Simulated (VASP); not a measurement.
## HgSe (strained zincblende): a PBE single-point calculation in VASP

INCAR

```
NBANDS = 16
IBRION = -1
LREAL = .FALSE.
LCHARG = .TRUE.
NSW = 0
PREC = Accurate
LASPH = .TRUE.
GGA = PE
SIGMA = 0.02
LWAVE = .FALSE.
EDIFF = 1E-7
ENCUT = 520
ISMEAR = -1
ISIF = 2
NELM = 120
LELF = .TRUE.
```

KPOINTS

```
KPOINTS created by Atomic Simulation Environment
0
Gamma
8 8 8
0 0 0
```

KPOINTS_OPT

```
special points
7
Reciprocal
0.0000000000 0.0000000000 0.0000000000 1
-0.5000000000 -0.5000000000 0.0000000000 1
-0.3750000000 -0.3750000000 0.2500000000 1
-0.3750000000 0.0000000000 0.3750000000 1
0.0000000000 0.0000000000 0.5000000000 1
-0.5000000000 -0.2500000000 0.2500000000 1
-0.0286460000 -0.0286460000 -0.0286460000 1
```

POSCAR

```
Hg Se
 1.0000000000000000
     0.0443281997000000    3.1369932936999998    3.1369932936999998
     3.1369932936999998    0.0443281997000000    3.1369932936999998
     3.1369932936999998    3.1369932936999998    0.0443281997000000
 Hg  Se
   1   1
Cartesian
  0.0102642772074408  0.0102642772074407  0.0102642772074408
  1.5693144195675586  1.5693144195675586  1.5693144195675586
```

VASP ran with the recommended PBE PAW datasets (18 valence electrons in the cell).

Command

```
mpirun -np 1 vasp_std
```

OSZICAR

```
N       E                     dE             d eps       ncg     rms          rms(c)
DAV:   1     0.108973512921E+03    0.10897E+03   -0.83616E+03  2104   0.989E+02
DAV:   2    -0.313651652001E+00   -0.10929E+03   -0.10154E+03  2432   0.236E+02
DAV:   3    -0.437117067020E+01   -0.40575E+01   -0.40455E+01  2560   0.468E+01
DAV:   4    -0.438833035108E+01   -0.17160E-01   -0.17159E-01  2560   0.311E+00
DAV:   5    -0.438842594943E+01   -0.95598E-04   -0.95598E-04  2648   0.208E-01    0.673E+00
DAV:   6    -0.409242104847E+01    0.29600E+00   -0.49673E-01  3104   0.969E+00    0.543E+00
DAV:   7    -0.408323949692E+01    0.91816E-02   -0.10960E-01  2288   0.232E+00    0.251E+00
DAV:   8    -0.408251917083E+01    0.72033E-03   -0.12526E-02  2344   0.133E+00    0.180E-01
DAV:   9    -0.408240131507E+01    0.11786E-03   -0.14210E-03  2656   0.519E-01    0.565E-02
DAV:  10    -0.408240897770E+01   -0.76626E-05   -0.14974E-04  2488   0.149E-01    0.323E-02
DAV:  11    -0.408242601147E+01   -0.17034E-04   -0.57716E-05  2544   0.739E-02    0.238E-02
DAV:  12    -0.408242434580E+01    0.16657E-05   -0.84950E-06  2408   0.383E-02    0.706E-03
DAV:  13    -0.408242437422E+01   -0.28420E-07   -0.57841E-07  2552   0.469E-03
   1 F= -.40824244E+01 E0= -.40823617E+01  d E =-.125336E-03
       N       E                     dE             ncg
DAV:   1     0.227678827628E+04   -0.27689E+04      232
DAV:   2     0.151156957747E+04   -0.76522E+03      264
DAV:   3     0.148504077438E+04   -0.26529E+02      280
DAV:   4     0.148493649284E+04   -0.10428E+00      288
DAV:   5     0.148493588674E+04   -0.60610E-03      312
DAV:   6     0.148493587996E+04   -0.67775E-05      272
DAV:   7     0.148493587986E+04   -0.10282E-06      304
DAV:   8     0.148493587986E+04   -0.12649E-08      240
```

From OUTCAR

```
k-points           NKPTS =     65   k-points in BZ     NKDIM =     65   number of bands    NBANDS=     16

   NELECT =      18.0000    total number of electrons

   dimension x,y,z NGX =    36 NGY =   36 NGZ =   36
   dimension x,y,z NGXF=    72 NGYF=   72 NGZF=   72

  energy-cutoff  :      520.00
  volume of cell :       60.43
      direct lattice vectors                 reciprocal lattice vectors
     0.044328200  3.136993294  3.136993294    -0.162807125  0.160538588  0.160538588
     3.136993294  0.044328200  3.136993294     0.160538588 -0.162807125  0.160538588
     3.136993294  3.136993294  0.044328200     0.160538588  0.160538588 -0.162807125

 k-points in reciprocal lattice and weights: KPOINTS created by Atomic Simulation Env
   0.00000000  0.00000000  0.00000000       0.002
   0.12500000 -0.00000000 -0.00000000       0.012
   0.25000000 -0.00000000 -0.00000000       0.012
   0.37500000  0.00000000  0.00000000       0.012
   0.50000000 -0.00000000 -0.00000000       0.006
   0.12500000  0.12500000 -0.00000000       0.012
   0.25000000  0.12500000 -0.00000000       0.023
   0.37500000  0.12500000  0.00000000       0.023
   ...

 E-fermi :   1.1063

 k-point     1 :       0.0000    0.0000    0.0000
  band No.  band energies     occupation
      1     -11.8960      2.00000
      2      -5.6966      2.00000
      3      -5.6707      2.00000
      4      -5.6707      2.00000
      5      -5.0543      2.00000
      6      -5.0543      2.00000
      7       0.0499      2.00000
      8       1.0346      1.94607
      9       1.1048      1.03908
     10       1.1048      1.03908
     11       6.5249      0.00000
     12       6.7316      0.00000
     13       6.7316      0.00000
     14       9.4555      0.00000
     15      12.2565      0.00000
     16      12.2565      0.00000

 k-point     2 :       0.1250   -0.0000   -0.0000
  band No.  band energies     occupation
      1     -11.8393      2.00000
      2      -5.6697      2.00000
      3      -5.6456      2.00000
      4      -5.6393      2.00000
      5      -5.0569      2.00000
      6      -5.0550      2.00000
      7      -0.7408      2.00000
      8       0.9008      1.99993
      9       0.9713      1.99766
     10       1.6436      0.00000
     11       6.3289      0.00000
     12       6.7625      0.00000
     13       6.9130      0.00000
     14      10.4300      0.00000
     15      11.4209      0.00000
     16      11.5064      0.00000

 k-point     3 :       0.2500   -0.0000   -0.0000
  band No.  band energies     occupation
      1     -11.6988      2.00000
      2      -5.6069      2.00000
      3      -5.5909      2.00000
      4      -5.5011      2.00000
      5      -5.0545      2.00000
      6      -5.0471      2.00000
      7      -1.9928      2.00000
      8       0.5841      2.00000
      9       0.6709      2.00000
     10       2.0853      0.00000
     11       6.4457      0.00000
     12       7.1593      0.00000
     13       7.2208      0.00000
     14      10.6155      0.00000
     15      11.0811      0.00000
     16      11.2700      0.00000

 k-point     4 :       0.3750    0.0000    0.0000
  band No.  band energies     occupation
      1     -11.5530      2.00000
      2      -5.5551      2.00000
      3      -5.5479      2.00000
      4      -5.1621      2.00000
      5      -5.0341      2.00000
      6      -5.0215      2.00000
      7      -3.2068      2.00000
      8       0.2918      2.00000
      9       0.3917      2.00000
     10       2.1491      0.00000
     11       7.2695      0.00000
     12       7.3230      0.00000
     13       7.4224      0.00000
     14      10.2631      0.00000
     15      11.7055      0.00000
     16      12.0083      0.00000

 k-point     5 :       0.5000   -0.0000   -0.0000
  band No.  band energies     occupation
      1     -11.4911      2.00000
      2      -5.5380      2.00000
      3      -5.5344      2.00000
      4      -5.0230      2.00000
      5      -5.0047      2.00000
      6      -4.7750      2.00000
      7      -3.9204      2.00000
      8       0.1755      2.00000
      9       0.2802      2.00000
     10       2.1305      0.00000
     11       7.3138      0.00000
     12       7.3418      0.00000
     13       7.9559      0.00000
     14      10.2795      0.00000
     15      12.5222      0.00000
     16      12.9598      0.00000

 k-point     6 :       0.1250    0.1250   -0.0000
  band No.  band energies     occupation
      1     -11.8210      2.00000
      2      -5.6747      2.00000
      3      -5.6317      2.00000
      4      -5.6202      2.00000
      5      -5.0733      2.00000
      6      -5.0408      2.00000
      7      -0.8415      2.00000
      8       0.6981      2.00000
      9       0.7586      2.00000
     10       2.0426      0.00000
     11       5.8389      0.00000
     12       7.0721      0.00000
     13       7.1835      0.00000
     14      10.3391      0.00000
     15      10.8860      0.00000
     16      12.3190      0.00000

 k-point     7 :       0.2500    0.1250   -0.0000
  band No.  band energies     occupation
      1     -11.7087      2.00000
      2      -5.6253      2.00000
      3      -5.5711      2.00000
      4      -5.5334      2.00000
      5      -5.0810      2.00000
      6      -5.0282      2.00000
      7      -1.7264      2.00000
      8       0.3338      2.00000
      9       0.4185      2.00000
     10       2.6137      0.00000
     11       5.6535      0.00000
     12       7.4175      0.00000
     13       7.5480      0.00000
     14       9.9594      0.00000
     15      11.8362      0.00000
     16      12.0041      0.00000

 k-point     8 :       0.3750    0.1250    0.0000
  band No.  band energies     occupation
      1     -11.5640      2.00000
      2      -5.5579      2.00000
      3      -5.5155      2.00000
      4      -5.3020      2.00000
      5      -5.0452      2.00000
      6      -5.0112      2.00000
      7      -2.8432      2.00000
      8      -0.0320      2.00000
      9       0.0872      2.00000
     10       2.8336      0.00000
     11       6.2813      0.00000
     12       7.4179      0.00000
     13       7.7732      0.00000
     14      10.5142      0.00000
     15      11.7345      0.00000
     16      12.3249      0.00000

 k-point     9 :       0.5000    0.1250   -0.0000
  band No.  band energies     occupation
      1     -11.4728      2.00000
      2      -5.5268      2.00000
      3      -5.4964      2.00000
      4      -5.0671      2.00000
      5      -5.0145      2.00000
      6      -4.8076      2.00000
      7      -3.7475      2.00000
      8      -0.3379      2.00000
      9       0.0175      2.00000
     10       2.8280      0.00000
     11       6.7217      0.00000
     12       7.6960      0.00000
     13       7.8986      0.00000
     14      10.8864      0.00000
     15      12.1365      0.00000
     16      12.7071      0.00000

 k-point    10 :      -0.3750    0.1250    0.0000
  band No.  band energies     occupation
      1     -11.4927      2.00000
      2      -5.5240      2.00000
      3      -5.5136      2.00000
      4      -5.0804      2.00000
      5      -5.0411      2.00000
      6      -4.9114      2.00000
      7      -3.5054      2.00000
      8      -0.4131      2.00000
      9       0.2016      2.00000
     10       2.8015      0.00000
     11       6.8892      0.00000
     12       7.4950      0.00000
     13       7.6214      0.00000
     14      11.1476      0.00000
     15      11.4952      0.00000
     16      12.6815      0.00000

 k-point    11 :      -0.2500    0.1250   -0.0000
  band No.  band energies     occupation
      1     -11.6108      2.00000
      2      -5.5701      2.00000
      3      -5.5461      2.00000
      4      -5.3890      2.00000
      5      -5.0736      2.00000
      6      -5.0077      2.00000
      7      -2.4752      2.00000
      8      -0.1821      2.00000
      9       0.5410      2.00000
     10       2.6909      0.00000
     11       6.4351      0.00000
     12       7.1955      0.00000
     13       7.3461      0.00000
     14      10.5843      0.00000
     15      11.3754      0.00000
     16      12.3076      0.00000

 k-point    12 :      -0.1250    0.1250    0.0000
  band No.  band energies     occupation
      1     -11.7539      2.00000
      2      -5.6369      2.00000
      3      -5.6053      2.00000
      4      -5.5721      2.00000
      5      -5.0737      2.00000
      6      -5.0369      2.00000
      7      -1.4260      2.00000
      8       0.3593      2.00000
      9       0.8492      1.99999
     10       2.2300      0.00000
     11       6.0400      0.00000
     12       6.9617      0.00000
     13       7.2630      0.00000
     14      10.6196      0.00000
     15      11.2571      0.00000
     16      11.5141      0.00000

 ...

  Total        0.3176248      0.3176248      0.3176248     -0.1120777     -0.1120777     -0.1120777
  in kB        8.4208882      8.4208882      8.4208882     -2.9714099     -2.9714099     -2.9714099
  external PRESSURE =       8.4208882 kB  Pullay stress =       0.0000000 kB

 POSITION                                       TOTAL-FORCE (eV/Angst)
 -----------------------------------------------------------------------------------
      0.01026      0.01026      0.01026         0.000442      0.000442      0.000442
      1.56931      1.56931      1.56931        -0.000442     -0.000442     -0.000442
 -----------------------------------------------------------------------------------
    total drift:                               -0.000116     -0.000116     -0.000116

  FREE ENERGIE OF THE ION-ELECTRON SYSTEM (eV)
  ---------------------------------------------------
  free  energy   TOTEN  =        -4.0824243742 eV

  energy  without entropy=       -4.0822990379  energy(sigma->0) =       -4.08236171
```

| Property | Result |
| --- | --- |
| gap between bands v and c | -0.01 eV (bands overlap: a metal) |
| least direct gap | 0.00 eV |
| pressure | 0.8 GPa |

Band v is the last that the valence electrons fill when counted band by band, and c is the next.

The run took about 77 s on one core of a shared host (Intel Xeon Platinum 8488C) and held 0.26 GiB at most.
